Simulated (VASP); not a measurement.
# Ni (Fd-3m) in VASP: notebook

Runs on Ni. Level: PBEsol. Tasks: single point.

Program: VASP 6.6.1. These are calculated values, not measurements. Logs are shortened: lines on timing, memory, paths and dates and some standing lists are left out, and cuts for length are marked.

## Step 1: The crystal as given

It takes space group Fd-3m (No. 227, cubic). The conventional cell has a = 5.003 Å, b = 5.003 Å, c = 5.003 Å, α = 90.00°, β = 90.00°, γ = 90.00°. Around Ni (site symmetry -43m) lie 4 Ni at 2.17 Å.

This isn't the form of Ni at room conditions, which is fcc.

## Step 2: Single point, PBEsol

The input, INCAR:

```
  PREC = Accurate
  ENCUT = 520
  EDIFF = 1E-6
  ISMEAR = -1
  SIGMA = 0.1
  LREAL = False
  LASPH = True
  NELM = 60
  ALGO = Normal
  ISIF = 2
  LWAVE = False
  LCHARG = False
  GGA = PS
  NBANDS = 17
```

The input, KPOINTS:

```
regular mesh
0
Gamma
  18 18 18
```

The input, POSCAR:

```
Ni
1.0
    0.0000000000      2.5015151266      2.5015151266
    2.5015151266      0.0000000000      2.5015151266
    2.5015151266      2.5015151266      0.0000000000
Ni
2
Direct
    0.1250000000      0.1250000000      0.1250000000
    0.8750000000      0.8750000000      0.8750000000
```

Potentials or basis: VASP PAW PBE potentials, release 64 (Ni).

Command:

```
cat potpaw_PBE.64/Ni/POTCAR > POTCAR
mpirun -np 1 vasp_std > vasp.out
```

OUTCAR:

```text
PREC = Accurate
   ENCUT = 520
   EDIFF = 1E-6
   ISMEAR = -1
   LREAL = False
   LASPH = True
   NELM = 60
   ISIF = 2
   GGA = PS

 ion  position               nearest neighbor table
   1  0.125  0.125  0.125-   2 2.17   2 2.17   2 2.17   2 2.17
   2  0.875  0.875  0.875-   1 2.17   1 2.17   1 2.17   1 2.17

  LATTYP: Found a face centered cubic cell.
 ALAT       =     5.0030302532

  Lattice vectors:

 A1 = (   0.0000000000,   2.5015151266,   2.5015151266)
 A2 = (   2.5015151266,   0.0000000000,   2.5015151266)
 A3 = (   2.5015151266,   2.5015151266,   0.0000000000)

Analysis of symmetry for initial positions (statically):
=====================================================================
 Subroutine PRICEL returns:
 Original cell was already a primitive cell.

 Routine SETGRP: Setting up the symmetry group for a
 face centered cubic supercell.

 Subroutine GETGRP returns: Found 48 space group operations
 (whereof 12 operations were pure point group operations)
 out of a pool of 48 trial point group operations.

The static configuration has the point symmetry D_3d.
 The point group associated with its full space group is O_h .

Analysis of symmetry for dynamics (positions and initial velocities):
=====================================================================
 Subroutine PRICEL returns:
 Original cell was already a primitive cell.

 Routine SETGRP: Setting up the symmetry group for a
 face centered cubic supercell.

 Subroutine GETGRP returns: Found 48 space group operations
 (whereof 12 operations were pure point group operations)
 out of a pool of 48 trial point group operations.

The dynamic configuration has the point symmetry D_3d.
 The point group associated with its full space group is O_h .

 Subroutine INISYM returns: Found 48 space group operations
 (whereof 12 operations are pure point group operations),
 and found     1 'primitive' translations

----------------------------------------------------------------------------------------

                                     Primitive cell

  volume of cell :      31.3069

  direct lattice vectors                    reciprocal lattice vectors
     0.000000000  2.501515127  2.501515127    -0.199878863  0.199878863  0.199878863
     2.501515127  0.000000000  2.501515127     0.199878863 -0.199878863  0.199878863
     2.501515127  2.501515127  0.000000000     0.199878863  0.199878863 -0.199878863

  length of vectors
     3.537676619  3.537676619  3.537676619     0.346200347  0.346200347  0.346200347

  position of ions in fractional coordinates (direct lattice)
     0.125000000  0.125000000  0.125000000
     0.875000000  0.875000000  0.875000000

  ion indices of the primitive-cell ions
   primitive index   ion index
                 1           1
                 2           2

----------------------------------------------------------------------------------------

 KPOINTS: regular mesh

Automatic generation of k-mesh.
 Grid dimensions read from file:
 generate k-points for:   18   18   18

 Generating k-lattice:

  Cartesian coordinates                     Fractional coordinates (reciprocal lattice)
    -0.011104381  0.011104381  0.011104381     0.055555556  0.000000000  0.000000000
     0.011104381 -0.011104381  0.011104381     0.000000000  0.055555556  0.000000000
     0.011104381  0.011104381 -0.011104381     0.000000000  0.000000000  0.055555556

  Length of vectors
     0.019233353  0.019233353  0.019233353

  Shift w.r.t. Gamma in fractional coordinates (k-lattice)
     0.000000000  0.000000000  0.000000000

 Subroutine IBZKPT returns following result:
 ===========================================

 Found    195 irreducible k-points:

 Following reciprocal coordinates:
            Coordinates               Weight
  0.000000  0.000000  0.000000      1.000000
  0.055556  0.000000  0.000000      8.000000
  0.111111  0.000000  0.000000      8.000000
  0.166667  0.000000  0.000000      8.000000
  0.222222  0.000000  0.000000      8.000000
  0.277778  0.000000  0.000000      8.000000
[... 16 lines left out ...]
 -0.277778  0.055556  0.000000     24.000000
 -0.222222  0.055556  0.000000     24.000000
 [... further k-points ...]
   k-points           NKPTS =    195   k-points in BZ     NKDIM =    195   number of bands    NBANDS=     17
   number of dos      NEDOS =    301   number of ions     NIONS =      2
   total plane-waves  NPLWV =  21952
   dimension x,y,z NGX =    28 NGY =   28 NGZ =   28
   dimension x,y,z NGXF=    56 NGYF=   56 NGZF=   56
   ions per type =               2
   NGX,Y,Z   is equivalent  to a cutoff of  13.16, 13.16, 13.16 a.u.
   NGXF,Y,Z  is equivalent  to a cutoff of  26.32, 26.32, 26.32 a.u.
 SYSTEM =  unknown system
   PREC   = accura    normal or accurate (medium, high low for compatibility)
   ISTART =      0    job   : 0-new  1-cont  2-samecut
   ICHARG =      2    charge: 1-file 2-atom 10-const
   ISPIN  =      1    spin polarized calculation?
   LNONCOLLINEAR =      F non collinear calculations
   LSORBIT =      F    spin-orbit coupling
   LASPH  =      T    aspherical Exc in radial PAW
   ENCUT  =  520.0 eV  38.22 Ry    6.18 a.u.   6.58  6.58  6.58*2*pi/ulx,y,z
   NELM   =     60;   NELMIN=  2; NELMDL= -5     # of ELM steps
   EDIFF  = 0.1E-05   stopping-criterion for ELM
   LREAL  =      F    real-space projection
   EDIFFG = 0.1E-04   stopping-criterion for IOM
   NSW    =      0    number of steps for IOM
   IBRION =     -1    ionic relax: 0-MD 1-quasi-New 2-CG
   NFREE  =      0    steps in history (QN), initial steepest desc. (CG)
   ISIF   =      2    stress and relaxation
   ISYM   =      2    0-nonsym 1-usesym 2-fastsym
   POTIM  = 0.5000    time-step for ionic-motion
   TEBEG  =    0.0;   TEEND  =   0.0 temperature during run
   PSTRESS=    0.0 pullay stress
   NELECT =      20.0000    total number of electrons
   NUPDOWN=      -1.0000    fix difference up-down
   EMIN   =  10.00;   EMAX   =-10.00  energy-range for DOS
   EFERMI =   0.00;   METHOD = LEGACY
   ISMEAR =    -1;   SIGMA  =   0.10  broadening in eV -4-tet -1-fermi 0-gaus
   EFERMI_NEDOS =   21; number of points for ismear=-14 and -15
   IALGO  =     38    algorithm
   IMIX   =      4    mixing-type and parameters
     AMIX     =   0.40;   BMIX     =  1.00
     AMIX_MAG =   1.60;   BMIX_MAG =  1.00
  volume/ion in A,a.u.               =      15.65       105.63
  Fermi-wavevector in a.u.,A,eV,Ry     =   1.409954  2.664427 27.047989  1.987971
  Thomas-Fermi vector in A             =   2.531957
   LORBIT       =      0    0 simple, 1 ext, 2 COOP (PROOUT), +10 PAW based schemes
   GGA     = PS    functional components
   LHFCALC =     F    Hartree Fock is set to
   AEXX    =    0.0000 exact exchange contribution
   IVDW    =     0    specifies the selected vdW correction
   LEPSILON=     F    determine dielectric tensor
   LRPA    =     F    only Hartree local field effects (RPA)
 non-spin polarized calculation
  energy-cutoff  :      520.00
  volume of cell :       31.31
 maximum number of plane-waves:       872
   NGX = 13   NGY = 13   NGZ = 13

 number of electron      19.9999996 magnetization

 Free energy of the ion-electron system (eV)
  ---------------------------------------------------
  ext. energy  EPLUGINS =         0.00000000
  ---------------------------------------------------
  free energy    TOTEN  =        -9.52715832 eV

  energy without entropy =       -9.32012317  energy(sigma->0) =       -9.42364075

 E-fermi :   4.8943     XC(G=0): -11.1351

 val. band max:        4.8939323908   @ k =  -0.2222   0.1111   0.0000
 cond. band min:       4.8949515771   @ k =  -0.2778   0.1667   0.0556
 fundamental gap:      0.0010191863
 Fermi energy:         4.8942821263

 k-point     1 :       0.0000    0.0000    0.0000
  band No.  band energies     occupation
      1      -1.8038      2.00000
      2       2.1169      2.00000
      3       2.1169      2.00000
      4       2.1767      2.00000
      5       2.1767      2.00000
      6       2.1767      2.00000
[... 9 lines left out ...]
     16      17.7704      0.00000
     17      17.7704      0.00000

 k-point     2 :       0.0556    0.0000    0.0000
  band No.  band energies     occupation
      1      -1.7460      2.00000
      2       2.0587      2.00000
      3       2.0587      2.00000
      4       2.1790      2.00000
      5       2.2473      2.00000
      6       2.2473      2.00000
[... 9 lines left out ...]
     16      18.3005      0.00000
     17      18.5018      0.00000

 k-point     3 :       0.1111    0.0000    0.0000
  band No.  band energies     occupation
      1      -1.5740      2.00000
      2       1.9971      2.00000
      3       1.9971      2.00000
      4       2.1870      2.00000
      5       2.3423      2.00000
      6       2.3423      2.00000
[... 9 lines left out ...]
     16      19.0170      0.00000
     17      19.0170      0.00000

 k-point     4 :       0.1667    0.0000    0.0000
  band No.  band energies     occupation
      1      -1.2922      2.00000
      2       1.9574      2.00000
      3       1.9574      2.00000
      4       2.2033      2.00000
      5       2.4258      2.00000
      6       2.4258      2.00000
[... 9 lines left out ...]
     16      19.5234      0.00000
     17      19.5234      0.00000

 k-point     5 :       0.2222    0.0000    0.0000
  band No.  band energies     occupation
      1      -0.9091      2.00000
      2       1.9429      2.00000
      3       1.9429      2.00000
      4       2.2307      2.00000
      5       2.4795      2.00000
      6       2.4795      2.00000
[... 9 lines left out ...]
     16      19.4110      0.00000
     17      19.4110      0.00000

 k-point     6 :       0.2778    0.0000    0.0000
  band No.  band energies     occupation
      1      -0.4408      2.00000
      2       1.9541      2.00000
      3       1.9541      2.00000
      4       2.2681      2.00000
      5       2.4907      2.00000
      6       2.4907      2.00000
[... 9 lines left out ...]
     16      18.9992      0.00000
     17      18.9992      0.00000

 k-point     7 :       0.3333    0.0000    0.0000
  band No.  band energies     occupation
      1       0.0842      2.00000
      2       1.9898      2.00000
      3       1.9898      2.00000
      4       2.3015      2.00000
      5       2.4584      2.00000
      6       2.4584      2.00000
[... 9 lines left out ...]
     16      18.6030      0.00000
     17      18.6030      0.00000

 k-point     8 :       0.3889    0.0000    0.0000
  band No.  band energies     occupation
      1       0.6121      2.00000
      2       2.0473      2.00000
      3       2.0473      2.00000
      4       2.2935      2.00000
      5       2.3928      2.00000
      6       2.3928      2.00000
[... 9 lines left out ...]
     16      18.3005      0.00000
     17      18.3005      0.00000
[... 203 lines left out ...]
      1       1.2463      2.00000
      2       2.0107      2.00000
      3       2.1620      2.00000
      4       2.2017      2.00000
      5       2.2937      2.00000
      6       2.3640      2.00000
[... 9 lines left out ...]
     16      18.3746      0.00000
     17      18.9493      0.00000

 k-point    20 :      -0.4444    0.0556    0.0000
  band No.  band energies     occupation
      1       1.1813      2.00000
      2       2.0606      2.00000
      3       2.0776      2.00000
      4       2.2342      2.00000
      5       2.3078      2.00000
      6       2.3763      2.00000
[... 9 lines left out ...]
     16      18.2377      0.00000
     17      18.9823      0.00000

 k-point    21 :      -0.3889    0.0556    0.0000
  band No.  band energies     occupation
      1       0.8117      2.00000
      2       1.9975      2.00000
      3       2.0994      2.00000
      4       2.2576      2.00000
      5       2.3383      2.00000
      6       2.4611      2.00000
[... 9 lines left out ...]
     16      18.2153      0.00000
     17      19.0586      0.00000

 k-point    22 :      -0.3333    0.0556    0.0000
  band No.  band energies     occupation
      1       0.3062      2.00000
      2       1.9331      2.00000
      3       2.0709      2.00000
      4       2.2813      2.00000
      5       2.3895      2.00000
      6       2.5306      2.00000
[... 9 lines left out ...]
     16      18.3082      0.00000
     17      19.1774      0.00000

 k-point    23 :      -0.2778    0.0556    0.0000
  band No.  band energies     occupation
      1      -0.2238      2.00000
      2       1.8900      2.00000
      3       2.0357      2.00000
      4       2.2666      2.00000
      5       2.4280      2.00000
      6       2.5691      2.00000
[... 9 lines left out ...]
     16      18.5066      0.00000
     17      19.3401      0.00000

 k-point    24 :      -0.2222    0.0556    0.0000
  band No.  band energies     occupation
      1      -0.7130      2.00000
      2       1.8720      2.00000
      3       2.0158      2.00000
      4       2.2362      2.00000
      5       2.4357      2.00000
      6       2.5642      2.00000
[... 9 lines left out ...]
     16      18.7578      0.00000
     17      19.5486      0.00000

 [... further k-points ...]

------------------------ aborting loop because EDIFF is reached ----------------------------------------

  FORCE on cell =-STRESS in cart. coord.  units (eV):
  Direction    XX          YY          ZZ          XY          YZ          ZX
  --------------------------------------------------------------------------------------
  -------------------------------------------------------------------------------------
  Total        0.0166355      0.0166355      0.0166355      0.0000000     -0.0000000      0.0000000
  in kB        0.8513476      0.8513476      0.8513476      0.0000000     -0.0000000      0.0000000
  external PRESSURE =       0.8513476 kB  Pullay stress =       0.0000000 kB

 VOLUME and BASIS-vectors are now :
 -----------------------------------------------------------------------------
  energy-cutoff  :      520.00
  volume of cell :       31.31
      direct lattice vectors                 reciprocal lattice vectors
     0.000000000  2.501515127  2.501515127    -0.199878863  0.199878863  0.199878863
     2.501515127  0.000000000  2.501515127     0.199878863 -0.199878863  0.199878863
     2.501515127  2.501515127  0.000000000     0.199878863  0.199878863 -0.199878863

 POSITION                                       TOTAL-FORCE (eV/Angst)
 -----------------------------------------------------------------------------------
      0.62538      0.62538      0.62538         0.000000      0.000000      0.000000
      4.37765      4.37765      4.37765        -0.000000     -0.000000     -0.000000
 -----------------------------------------------------------------------------------
    total drift:                                0.000000      0.000000     -0.000000

  FREE ENERGIE OF THE ION-ELECTRON SYSTEM (eV)
  ---------------------------------------------------
  free  energy   TOTEN  =        -9.5271583187 eV

  energy  without entropy=       -9.3201231748  energy(sigma->0) =       -9.42364075
```

It took 43 s on 1 thread of Intel Xeon 6975P-C (Granite Rapids), shared host; peak memory 0.22 GiB.

What came out:

| Quantity | Value |
| --- | --- |
| Free energy | -9.5272 eV |
| Pressure | 0.1 GPa |
| Band gap on the k mesh | none (metal or under the smearing width) |

Levels at points of the mesh, in eV from the Fermi level:
| k point | band 8 | band 9 | band 10 | band 11 | band 12 | band 13 |
| --- | --- | --- | --- | --- | --- | --- |
| (0.00, 0.00, 0.00) | -1.15 | -1.15 | -0.08 | -0.08 | 12.37 | 12.37 |
| (0.50, 0.00, 0.00) | -0.79 | -0.79 | -0.24 | -0.24 | 0.97 | 9.02 |
| (0.50, 0.50, 0.00) | -1.38 | -0.10 | -0.10 | 1.43 | 1.43 | 4.68 |

Caveat: the PAW data sets were made with another functional, which shifts forces and pressure a little; the run has no spin polarisation. Spin polarisation is off, so any magnetic state and its effect on volume and gap are missing.

(Part 1 of 3 ends here.)
